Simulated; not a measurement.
Computed with DFT PBE, scalar-relativistic, plane waves, PAW. Settings: cutoff 420 eV, Γ-centred meshes spaced at most about 0.3 Å⁻¹, and about 0.25 Å⁻¹ or finer for metals (2π included), Gaussian smearing. No spin polarisation.

Each guess is relaxed in cell and atoms at zero pressure, on a coarse mesh first where it starts far from rest and then on a converged one. The steps can't lower the symmetry of the start, but it can rise. Energies are static (0 K, no zero-point motion).

Two unrelaxed guesses for YbNb₂W₃:

A.

```
Yb Nb W
1.0
     5.88160    0.00000    0.00000
    -2.94080    5.09361    0.00000
     0.00000    0.00000    3.44810
Yb Nb W
1 2 3
Direct
  0.00000 0.00000 0.50000
  0.66667 0.33333 0.50000
  0.33333 0.66667 0.50000
  0.00000 0.50000 0.00000
  0.50000 0.50000 0.00000
  0.50000 0.00000 0.00000
```

B.

```
Yb Nb W
1.0
     5.69358    0.00000    0.00000
    -2.84679    4.93078    0.00000
     0.00000    0.00000    3.70211
Yb Nb W
1 2 3
Cartesian
  0.0000 0.0000 0.0000
  2.8468 1.6436 0.0000
  0.0000 3.2872 0.0000
  2.8468 0.0000 1.8511
  -1.4234 2.4654 1.8511
  1.4234 2.4654 1.8511
```

Question: Do they relax into the same structure? If not, which is lower?

Answer: Yes. Both fall into one structure. A: P6/mmm at 17.2 Å³/atom → P6/mmm at 20.1 Å³/atom; B: P6/mmm at 17.3 Å³/atom → P6/mmm at 20.1 Å³/atom. Conventional cell: a = 5.596 Å, c = 4.448 Å. Yb is surrounded by 6 Nb at 3.23 Å and 12 W at 3.57 Å; Nb is surrounded by 6 W at 2.75 Å, 3 Nb at 3.23 Å and 3 Yb at 3.23 Å; W is surrounded by 4 Nb at 2.75 Å, 4 W at 2.80 Å and 4 Yb at 3.57 Å.

```cif
data_structure
_symmetry_space_group_name_H-M 'P 1'
_symmetry_Int_Tables_number 1
_cell_length_a 5.5955
_cell_length_b 5.5955
_cell_length_c 4.4478
_cell_angle_alpha 90.000
_cell_angle_beta 90.000
_cell_angle_gamma 120.000
_cell_volume 120.60
loop_
_atom_site_label
_atom_site_type_symbol
_atom_site_fract_x
_atom_site_fract_y
_atom_site_fract_z
_atom_site_occupancy
Yb1 Yb 0.00000 0.00000 0.50000 1
Nb1 Nb 0.66667 0.33333 0.50000 1
Nb2 Nb 0.33333 0.66667 0.50000 1
W1 W 0.00000 0.50000 0.00000 1
W2 W 0.50000 0.50000 0.00000 1
W3 W 0.50000 0.00000 0.00000 1
```

Ends held by symmetry can be saddle points. This end isn't the lowest form computed: that has space group Cmmm (No. 65) and lies 16 meV/atom below it. Even the lowest of the cells shown lies +0.40 eV/atom against the elements. These runs have no spin–orbit coupling, which can matter for W. The 4f shell of Yb is treated without a Hubbard U.

Some types were kept out of the candidates beforehand, so the set may lack a known form.
